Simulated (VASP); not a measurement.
# I: molecular dynamics with a thermostat

I, Cmce (no. 64), 8 atoms in the cell. PBE, molecular dynamics; PAW potentials I (PBE set).

Ensemble: NVT; Target temperature (K): 1000.

## Input

INCAR:
```
SYSTEM = I
GGA = PE
PREC = Normal
ENCUT = 200
EDIFF = 1E-5
NELMIN = 4
NELM = 60
ALGO = Normal
LREAL = Auto
LASPH = .TRUE.
ISMEAR = 0
SIGMA = 0.05
ISYM = 0
LWAVE = .FALSE.
LCHARG = .FALSE.
IBRION = 0
NSW = 80
POTIM = 4.0
TEBEG = 1000
TEEND = 1000
ISIF = 2
MDALGO = 1
ANDERSEN_PROB = 0.05
RANDOM_SEED = 661226 0 0
KPAR = 2
```

KPOINTS:
```
k-points
0
Monkhorst-Pack
  2 2 1
```

POSCAR:
```
I
1.0
    7.2700700000      0.0000000000      0.0000000000
    0.0000000000      4.7900400000      0.0000000000
    0.0000000000      0.0000000000      9.7934400000
I
8
Direct
    0.5000000000      0.8507000000      0.3844000000
    0.5000000000      0.3507000000      0.1156000000
    0.5000000000      0.1493000000      0.6156000000
    0.5000000000      0.6493000000      0.8844000000
    0.0000000000      0.3507000000      0.3844000000
    0.0000000000      0.8507000000      0.1156000000
    0.0000000000      0.6493000000      0.6156000000
    0.0000000000      0.1493000000      0.8844000000
```

Commands:
```
cat potpaw_PBE.64/I/POTCAR > POTCAR
mpirun -np 2 vasp_std > vasp.out
```

## Result

- Mean temperature (K): 856
- Rise of the mean potential energy above the start (meV/atom): 6.9
- Electronic steps per ionic step after the first: 4.5

Course of the run:

| Time (fs) | Temperature (K) | Potential energy less the first (meV/atom) |
|---|---|---|
| 4 | 1010 | 0.0 |
| 28 | 911 | -8.7 |
| 52 | 572 | -5.1 |
| 76 | 939 | 4.4 |
| 100 | 650 | 34.9 |
| 124 | 699 | 40.6 |
| 148 | 964 | 21.7 |
| 176 | 1109 | -3.2 |
| 200 | 1207 | -14.3 |
| 224 | 872 | -1.9 |
| 248 | 705 | 11.7 |
| 272 | 640 | 14.8 |
| 296 | 974 | -1.3 |
| 320 | 1056 | -4.4 |

REPORT:
```
MDALGO =   1
         ANDERSEN_PROB =  0.05000000
               SCALING =       0
                 CNEXP =     9.000   14.000
           RANDOM_SEED =            661226                0                0

   original number of atomic DOF:         21
   number of independent constraints:      0
   number of active DOF:                  21

========================================
         MD step No.       1
========================================

  Atomic velocities initialized by STEP_tb

  >Energies
                    E_tot             E_pot             E_kin               EPS                ES
   e_b>   -0.10712334E+02   -0.11625897E+02    0.91356266E+00    0.00000000E+00    0.00000000E+00

  >Temperature
               T_sim     T_inst
   tmprt>   1000.000   1009.656

  >Thermostat, num. of collisions:                0

           RANDOM_SEED =            661226              102                0

[... steps left out ...]

========================================
         MD step No.      80
========================================

  >Energies
                    E_tot             E_pot             E_kin               EPS                ES
   e_b>   -0.10706190E+02   -0.11661239E+02    0.95504847E+00    0.00000000E+00    0.00000000E+00

  >Temperature
               T_sim     T_inst
   tmprt>   1000.000   1055.506

  >Thermostat, num. of collisions:                0

           RANDOM_SEED =            661226             5000                0
```

OSZICAR:
```
N       E                     dE             d eps       ncg     rms          rms(c)
DAV:   1     0.244034646588E+03    0.24403E+03   -0.12489E+04   132   0.636E+02
DAV:   2     0.606864834134E+01   -0.23797E+03   -0.23653E+03   184   0.156E+02
DAV:   3    -0.117183271494E+02   -0.17787E+02   -0.17733E+02   151   0.516E+01
DAV:   4    -0.120616357686E+02   -0.34331E+00   -0.34321E+00   152   0.860E+00
DAV:   5    -0.120638477917E+02   -0.22120E-02   -0.22119E-02   152   0.739E-01    0.143E+01
DAV:   6    -0.117342327899E+02    0.32962E+00   -0.28475E-01   136   0.220E+00    0.960E+00
DAV:   7    -0.116428374672E+02    0.91395E-01   -0.68857E-01   136   0.341E+00    0.882E-01
DAV:   8    -0.116255486461E+02    0.17289E-01   -0.92746E-02   134   0.126E+00    0.571E-01
DAV:   9    -0.116258062379E+02   -0.25759E-03   -0.25413E-03   136   0.231E-01    0.265E-01
DAV:  10    -0.116258987481E+02   -0.92510E-04   -0.59656E-04   152   0.111E-01    0.120E-01
DAV:  11    -0.116258971160E+02    0.16321E-05   -0.62159E-05   136   0.319E-02
      1 T=  1010. E= -.10712334E+02 F= -.11625897E+02 E0= -.11625897E+02  EK= 0.91356E+00 SP= 0.00E+00 SK= 0.00E+00
[... left out ...]
[... last step whole ...]
       N       E                     dE             d eps       ncg     rms          rms(c)
DAV:   1    -0.116566566033E+02   -0.14888E-03   -0.62717E-01   132   0.371E+00    0.594E-01
DAV:   2    -0.116613098239E+02   -0.46532E-02   -0.56453E-02   150   0.862E-01    0.226E-01
DAV:   3    -0.116612849919E+02    0.24832E-04   -0.11227E-03   152   0.157E-01    0.178E-01
DAV:   4    -0.116612558253E+02    0.29167E-04   -0.72052E-05   136   0.374E-02    0.126E-01
DAV:   5    -0.116612381386E+02    0.17687E-04   -0.60909E-05   136   0.354E-02    0.304E-02
DAV:   6    -0.116612386481E+02   -0.50945E-06   -0.10873E-05    72   0.139E-02
     80 T=  1056. E= -.10706190E+02 F= -.11661239E+02 E0= -.11661239E+02  EK= 0.95505E+00 SP= 0.00E+00 SK= 0.00E+00
```

Limits: 320 fs of 8 atoms are too short for converged averages; the cell is only 4.8 Å across, so each atom moves in step with near copies of itself.

VASP 6.6.1 took 295 s on 2 cores (Intel Xeon Platinum 8488C (Sapphire Rapids)), a shared host.
